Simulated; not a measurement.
¹⁷O NMR of the central transition in SiO₂ under strain

Cell: a structure deposited in the COD, relaxed with PBE at fixed cell and then changed (z stretched by 2 %, ions relaxed).

```
CELL_PARAMETERS angstrom
4.77500 0.00000 0.00000
-2.38750 4.13527 0.00000
0.00000 0.00000 5.41069
ATOMIC_POSITIONS crystal
Si 0.45801 0.00000 0.83333
Si 0.00000 0.45801 0.16667
Si 0.54199 0.54199 0.50000
O 0.40442 0.28795 0.72939
O 0.28795 0.40442 0.27061
O 0.71205 0.11647 0.06272
O 0.59558 0.88353 0.60394
O 0.88353 0.59558 0.39606
O 0.11647 0.71205 0.93728
```

Atoms are numbered from 1 in the order listed; like atoms form one site, named after its first atom.

Level of theory: DFT, PBE, plane waves and PAW, scalar-relativistic, 420 eV cutoff, Γ-centred 7×7×6 k-points, Fermi–Dirac smearing 0.02 eV.

¹⁷O has I = 5/2 and Q = -25.58 mb (Pyykkö 2018); at 11.7 T its Larmor frequency is ν₀ = 67.6 MHz. Only the quadrupole interaction is simulated: positions count from each site's isotropic chemical shift, and J coupling is left out, as are shift anisotropy and dipolar coupling, which fast spinning averages.

Task: Simulate the second-order pattern (fast magic-angle spinning, Gaussian broadening 0.2 kHz) of site O (2 Si at 1.62–1.63 Å, angle 136°).

Result: The calculation gives C_Q = -5.50 MHz and η = 0.31, so ν_Q = 0.825 MHz and the centre of gravity lies at -41.1 ppm (-2.78 kHz).

(offset (kHz), height): (-7.113, 0), (-6.808, 4), (-6.503, 8), (-6.198, 8), (-5.894, 9), (-5.589, 9), (-5.284, 9), (-4.979, 18), (-4.674, 39), (-4.370, 47), (-4.065, 69), (-3.760, 92), (-3.455, 68), (-3.151, 62), (-2.846, 60), (-2.541, 61), (-2.236, 66), (-1.931, 79), (-1.627, 100), (-1.322, 74), (-1.017, 60), (-0.712, 53), (-0.408, 18), (-0.103, 0)

At O V_zz runs parallel to the line that joins its two neighbours (within 2°).

Cost: the run behind this (9 atoms in its input) took 9.5 s of wall time on 4 threads of Intel Xeon Platinum 8488C (Sapphire Rapids), with a peak memory of 0.53 GiB. Launch command: `dft run input.yaml --threads 4 --pin off --max-ram 8192MiB --backend cpu --events-out ev --progress --plain --runs-dir out`. The host was shared, and the program was a development build.
